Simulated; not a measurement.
The calculation used DFT PBE, scalar-relativistic, plane waves, PAW. Settings: cutoff 420 eV, Γ-centred meshes spaced at most about 0.3 Å⁻¹, and about 0.25 Å⁻¹ or finer for metals (2π included), Gaussian smearing. No spin polarisation in the final relaxations.

All energies are static (0 K, no zero-point motion).

Two relaxed structures of Sc2GaS:

A.

Space group P-6m2 (No. 187). a = 4.589 Å, b = 4.589 Å, c = 5.311 Å, α = 90.00°, β = 90.00°, γ = 120.00°
| atom | site | symmetry | x | y | z |
| --- | --- | --- | --- | --- | --- |
| Sc | 1f | -6m2 | 0.6667 | 0.3333 | 0.5000 |
| Sc | 1c | -6m2 | 0.3333 | 0.6667 | 0.0000 |
| Ga | 1e | -6m2 | 0.6667 | 0.3333 | 0.0000 |
| S | 1d | -6m2 | 0.3333 | 0.6667 | 0.5000 |

B.

Space group P4/mmm (No. 123). a = 4.837 Å, b = 4.837 Å, c = 3.184 Å, α = 90.00°, β = 90.00°, γ = 90.00°
```
atom  site  symmetry       x       y       z
  Sc    2e      mmm.  0.0000  0.5000  0.5000
  Ga    1c     4/mmm  0.5000  0.5000  0.0000
   S    1a     4/mmm  0.0000  0.0000  0.0000
```

Question: Which is lower in energy, and by how much?

Answer: They are level within the accuracy (under 1 meV/atom apart). A has space group P-6m2 (No. 187), 24.2 Å³/atom and no gap on its mesh; B has space group P4/mmm (No. 123), 18.6 Å³/atom and no gap. Counting Ga or Sc atoms around S (for each partner element, those within 1.25 times its shortest distance or 1.15 times the sum of covalent radii, where it is the nearest in units of that sum or under 1.3), A has S 5 and B has S 8. In A, around Sc on its first site lie 3 S at 2.65 Å and 2 Ga at 2.66 Å; Ga has 5 Sc at 2.65–2.66 Å; around S lie 5 Sc at 2.65–2.66 Å; 1 more site not described. In B, Sc has 4 Ga at 2.90 Å, 4 S at 2.90 Å, 2 Sc at 3.18 Å and 4 Sc at 3.42 Å; around Ga lie 8 Sc at 2.90 Å, 2 Ga at 3.18 Å and 4 S at 3.42 Å; S is surrounded by 8 Sc at 2.90 Å, 2 S at 3.18 Å and 4 Ga at 3.42 Å. Both come from invented guesses. A third cell relaxed alike, in P4/mmm, lies 165 meV/atom below the lower of the two.

For metals, differences of a few meV/atom aren't resolved. In P-6m2, P4/mmm an odd number of electrons in the primitive cell allows no gap without spin; a larger cell or a magnetic state could open one. Cells relaxed within their symmetry can be saddle points.

Timing: 3 of the runs behind this (PBE cell relaxation; inputs of 4 atoms) took 2.1 to 3.5 min of wall time each, on one thread of Intel Xeon Platinum 8175M (Skylake/Cascade Lake). Launch command: `dft run input.yaml --threads 1 --pin off --max-ram 2560MiB --backend cpu --events-out ev --progress --plain --runs-dir out`. The hosts were shared with other jobs. The program was a development build.
